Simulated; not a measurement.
**Structures of Si₃O: which is lowest?**

Plane-wave DFT with scalar-relativistic PAW potentials, cutoff 420 eV, Γ-centred meshes chosen by cell and gap, Gaussian smearing with energies taken to zero width. Every cell was relaxed (cell and atoms) in a run of its own, within the symmetry of its start. Functional: PBEsol.

Relaxed structures (starts from databases or built by putting these elements on another compound's sites):
A. P6_322, 8 atoms in the computed cell, a = 6.055 Å, c = 3.411 Å; sites (symmetry × multiplicity) Si .2. × 6, O 3.2 × 2; start: built
B. R-3c, 8 atoms in the computed cell, a = 5.473 Å, c = 11.540 Å; sites (symmetry × multiplicity) Si .2 × 18, O -3. × 6; start: built

Question: Rank them by energy. Could pressure change the order?

Answer:
| structure | group | E − E(lowest) (meV/atom) | V (Å³/atom) | gap on mesh (eV) |
| --- | --- | --- | --- | --- |
| B | R-3c | 0.0 | 12.47 | 0.00 |
| A | P6_322 | 13.7 | 13.54 | 0.00 |

B is lowest, 14 meV/atom under A. The lowest is also the densest of these, so pressure wouldn't bring one of the others in at first order. Other structures may lie lower than all of these, and vibrations aren't counted.

Spin polarisation was left out, and a magnetic state may lie lower.

Timing: of two timed runs behind this (PBEsol cell relaxation; inputs of 8 atoms), the shorter needed 19 s of wall time and the longer 71 s, on 2 threads of Arm Neoverse V2 or Intel Xeon 6975P-C (Granite Rapids). The hosts were shared, and the program was a development build.
